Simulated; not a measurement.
## How far is this AgF from the hull?

Computed with DFT PBE, scalar-relativistic, plane waves, PAW. Settings: cutoff 420 eV, Γ-centred meshes spaced at most about 0.3 Å⁻¹, and about 0.25 Å⁻¹ or finer for metals (2π included), Gaussian smearing. No spin polarisation.

Energies over the elements count from the elements' standard structures at the same level (F₂ as a molecule), with no fitted energy shifts.

All energies are static (0 K, no zero-point motion). The k mesh leaves some 4 meV/atom of noise in the energy of each metallic cell.

The competitors are the elements and 7 reference phases of this chemical system (from databases or known types: Ag2F, Ag2F5, Ag3F, Ag3F8, AgF, AgF2, AgF3), relaxed at the same level; other known phases may be missing.

The candidate was reached from: LuRu type (Pm-3m).

Space group Pm-3m (No. 221). a = 3.035 Å, b = 3.035 Å, c = 3.035 Å, α = 90.00°, β = 90.00°, γ = 90.00°
```tsv
atom	site	symmetry	x	y	z
Ag	1a	m-3m	0.0000	0.0000	0.0000
F	1b	m-3m	0.5000	0.5000	0.5000
```

Question: Is it stable, and against what?

Answer: Not the lowest form: another structure of the same formula lies lower. Its formation energy is -0.903 eV/atom. The lowest competing phase at this composition is this:

```
phase      space group  source  share of atoms  ΔE_f (eV/atom)
  AgF  Fm-3m (No. 225)     COD          1.0000          -0.929
```

The candidate lies 26 meV/atom above this phase. The candidate matches no cell in the subsets of the Crystallography Open Database and the Materials Project at hand. That margin is within the range where metastable phases are often made. Checks: no imaginary mode at Γ (other wave vectors untested). Shaken at random and relaxed again it fell by 12 meV/atom, so it probably isn't a firm minimum. It has the caesium chloride type.
